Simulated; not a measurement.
Consider a crystal of MgZn₃Se₃S in space group Pmm2 (No. 25), with Mg on 1a; Zn on 1d, 1d and 1a; Se on 1b, 1c and 1c; S on 1b. This trial cell of MgZn₃Se₃S was written down by chemical analogy.

Theory: DFT PBE, scalar-relativistic, plane waves, PAW. Cutoff 420 eV, Γ-centred mesh, Gaussian smearing, no spin polarisation.

Energies over the elements count from the elements' standard structures at the same level, with no fitted energy shifts.

Problem. Give the relaxed lattice parameters and positions.

Solution.

Space group Pmm2 (No. 25). a = 4.039 Å, b = 4.053 Å, c = 11.461 Å, α = 90.00°, β = 90.00°, γ = 90.00°
```tsv
atom	site	symmetry	x	y	z
Mg	1a	mm2	0.0000	0.0000	0.9895
Zn	1d	mm2	0.5000	0.5000	0.2525
Zn	1d	mm2	0.5000	0.5000	0.7534
Zn	1a	mm2	0.0000	0.0000	0.5031
Se	1b	mm2	0.0000	0.5000	0.3785
Se	1c	mm2	0.5000	0.0000	0.6287
Se	1c	mm2	0.5000	0.0000	0.1279
S	1b	mm2	0.0000	0.5000	0.8665
```

Mg has 2 S at 2.47 Å and 2 Se at 2.57 Å; around Zn on its first site lie 4 Se at 2.48 Å; around Se on its first site lie 4 Zn at 2.48 Å; around S lie 2 Zn at 2.40 Å and 2 Mg at 2.47 Å; 4 more sites not described. Another local minimum with the same sites may exist.

Problem. Where does its energy lie, and is it a metal?

Solution. The formation energy is −0.874 eV/atom and the gap on the 8×8×4 mesh of the 8-atom cell is 1.51 eV. A negative formation energy is needed for stability but isn't enough: competing phases decide.

The last run used Gaussian smearing of 0.02 eV. Kohn–Sham gaps at this level usually fall short of measured ones. The reference forms of S and Se are held partly by dispersion forces, which this level lacks. A later test with randomly moved atoms came back to the same energy, though modes that don't fit the test's cell weren't probed.

Of two of the runs behind this (PBE cell relaxation; inputs of 8 atoms), the shorter needed 26 s of wall time and the longer 5.7 min, on one thread of Intel Xeon at 2.7 GHz. Launch command: `dft run input.yaml --threads 1 --pin off --max-ram 2560MiB --backend cpu --events-out ev --progress --plain --runs-dir out`. The hosts were shared with other jobs. The program was a development build.
